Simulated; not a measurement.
A crystal relaxed with r2SCAN in a plane-wave code has space group Pbcn (No. 60) and a = 4.546 Å, b = 5.513 Å, c = 4.894 Å.

| atom | site | x | y | z |
| --- | --- | --- | --- | --- |
| Xx | 4c | 0.0000 | 0.6758 | 0.7500 |
| O | 8d | 0.7711 | 0.3818 | 0.9192 |

The r2SCAN gap is indirect, 3.05 eV (Γ to Z), below the direct gap of 3.08 eV at Γ. A second conduction valley, at Γ, lies only 35 meV higher, so their order isn't settled. The HSE06 gap is indirect, 4.20 eV (Γ to Z), below the direct gap of 4.26 eV at Γ. Meshes: r2SCAN 6×6×6, HSE06 4×4×4.

Question: Which element is Xx?
A. Ti
B. Sn
C. Zr
D. Hf

Answer: A. Xx is Ti: a 12-atom cell of TiO2 built on polar orthorhombic HfO2 (relaxed group Pbcn). Ti is surrounded by 6 O at 1.87–2.10 Å; O is surrounded by 3 Ti at 1.87–2.10 Å.

No spin polarisation and no zero-point or thermal motion; the cell was built from a prototype and may be hypothetical.

The meshes of the hybrids are coarse, so their gaps aren't converged to the digits shown.

Run times: 6 timed runs behind this (inputs of 12 atoms) took 5.8 to 86 s of wall time each (median 23 s), on one NVIDIA H100 GPU, with 2 threads of AMD EPYC 7R13 (Zen 3). For example: r2SCAN single point, 7.8 s; HSE06 single point, 86 s. This isn't a like-for-like benchmark. The hosts were shared, and the program was a development build.
